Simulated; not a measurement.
Method: DFT PBE, scalar-relativistic, plane waves, PAW, and for the lanthanide a 4f-in-core norm-conserving potential. All cells share a 770 eV cutoff and Γ-centred k meshes spaced at most about 0.3 Å⁻¹ (about 0.25 or finer for metals, 2π included). No spin polarisation.

Each guess is relaxed in cell and atoms at zero pressure, on a coarse mesh first where it starts far from rest and then on a converged one. The steps can't lower the symmetry of the start, but it can rise. Energies are static (0 K, no zero-point motion).

Two unrelaxed guesses for ErC4:

Guess 1.

Space group I4/mmm (No. 139). a = 3.929 Å, b = 3.929 Å, c = 9.468 Å, α = 90.00°, β = 90.00°, γ = 90.00°
```json
{"atom": "Er", "site": "2a", "symmetry": "4/mmm", "x": "0.0000", "y": "0.0000", "z": "0.0000"}
{"atom": "C", "site": "4e", "symmetry": "4mm", "x": "0.5000", "y": "0.5000", "z": "0.1170"}
{"atom": "C", "site": "4d", "symmetry": "-4m2", "x": "0.0000", "y": "0.5000", "z": "0.2500"}
```

Guess 2.

Space group Cmmm (No. 65). a = 4.308 Å, b = 4.552 Å, c = 7.701 Å, α = 90.00°, β = 90.00°, γ = 90.00°
```json
{"atom": "Er", "site": "2c", "symmetry": "mmm", "x": "0.5000", "y": "0.0000", "z": "0.5000"}
{"atom": "C", "site": "4k", "symmetry": "mm2", "x": "0.0000", "y": "0.0000", "z": "0.2765"}
{"atom": "C", "site": "2d", "symmetry": "mmm", "x": "0.0000", "y": "0.0000", "z": "0.5000"}
{"atom": "C", "site": "2a", "symmetry": "mmm", "x": "0.0000", "y": "0.0000", "z": "0.0000"}
```

Task: Do they relax into the same structure? If not, which is lower?

Result: No. Guess 2 ends lower, by 0.76 eV/atom. Guess 1: I4/mmm at 14.6 Å³/atom → I4/mmm at 8.8 Å³/atom; Guess 2: Cmmm at 15.1 Å³/atom → P4/mmm at 12.6 Å³/atom. Counting C atoms around Er (those within 1.25 times the shortest such distance or 1.15 times the sum of covalent radii, 1.27 where that leaves under three; a plus sign parts nearer from farther groups), the end of guess 1 has Er 18 and the end of guess 2 has Er 4+8. The end of guess 1 holds C–C nets (shortest 1.71 Å); the end of guess 2 holds C–C chains (shortest 1.30 Å). End of guess 1. Conventional cell: a = 3.321 Å, c = 8.021 Å. Er is surrounded by 2 C at 2.43 Å, 8 C at 2.60 Å and 8 C at 2.83 Å; around C on a site of symmetry 4mm lie 4 C at 1.71 Å, 1 Er at 2.43 Å, 4 C at 2.49 Å and 4 Er at 2.83 Å; C on a site of symmetry -4m2 has 4 C at 1.71 Å, 4 C at 2.35 Å and 4 Er at 2.60 Å. End of guess 2. Conventional cell: a = 3.441 Å, c = 5.306 Å. Er is surrounded by 4 C at 2.43 Å and 8 C at 2.78 Å; C on a site of symmetry 4mm is surrounded by 2 C at 1.30–1.35 Å, 1 C at 2.60 Å, 1 C at 2.70 Å and 4 Er at 2.78 Å; C on a site of symmetry 4/mmm is surrounded by 2 C at 1.35 Å and 4 Er at 2.43 Å; 1 more site not described.

Ends held by symmetry can be saddle points. Even the lowest of the cells shown lies +0.56 eV/atom against the elements. In P4/mmm, I4/mmm an odd number of valence electrons (the lanthanide is held trivalent, its 4f shell in the core) allows no gap without spin; another valence of the lanthanide, a larger cell or a magnetic state could open one. Some types were kept out of the candidates beforehand, so the set may lack a known form.

The lanthanide is trivalent by construction, without f bands, f moments or other valences. The reference runs of the other elements, and any phases without the lanthanide, used 420 eV, which shifts energies against them by under 10 meV/atom. The lanthanide's reference is the lowest of its hcp, dhcp and fcc cells.
